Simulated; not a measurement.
# Structure optimisation: molybdenum, fcc

The calculation used DFT, LDA (PW92), plane waves (420 eV) with PAW, scalar-relativistic. (PAW data from PBE, frozen cores regenerated.)

k-point mesh 14×14×14, Fermi-Dirac smearing 0.1 eV, no spin polarisation. Cell and atoms relax.

Starting structure:

```yaml
crystal:
  lattice:
    - [0.0, 1.9826747602, 1.9826747602]
    - [1.9826747602, 0.0, 1.9826747602]
    - [1.9826747602, 1.9826747602, 0.0]
  atoms:
    - { symbol: Mo, position: [0.0, 0.0, 0.0] }
hamiltonian:
  xc: lda
  pseudopotentials:
    kind: paw
    paw:
      Mo: "pseudopotentials/Mo.paw"
basis:
  ecutwfc: 420
  fft_grid_basis: typed
kpoints:
  mp_grid: { grid: [14, 14, 14], shift: [0, 0, 0] }
magnetization:
  spin_polarized: false
scf:
  occupations: { method: fermi_dirac, width: 0.1 }
relax:
  max_steps: 60
  f_tol: 0.01
  cell: {}
output:
  write_density: true
  write_potential: true
  elf: true
  volumetric_format: npy
```

Question: The pressure at the start is -5.7 GPa. By how much does the volume change?

Answer: From 15.59 to 15.24 Å³ per atom, -2.2 %. The final cell has a = 3.936 Å.

Question: How much energy does the relaxation gain?

Answer: 6.2 meV per atom.

Run time: the run behind this needed 3.1 s on 2 threads of Arm Neoverse V1. The host was shared, so the time is rough. The program was a development build.
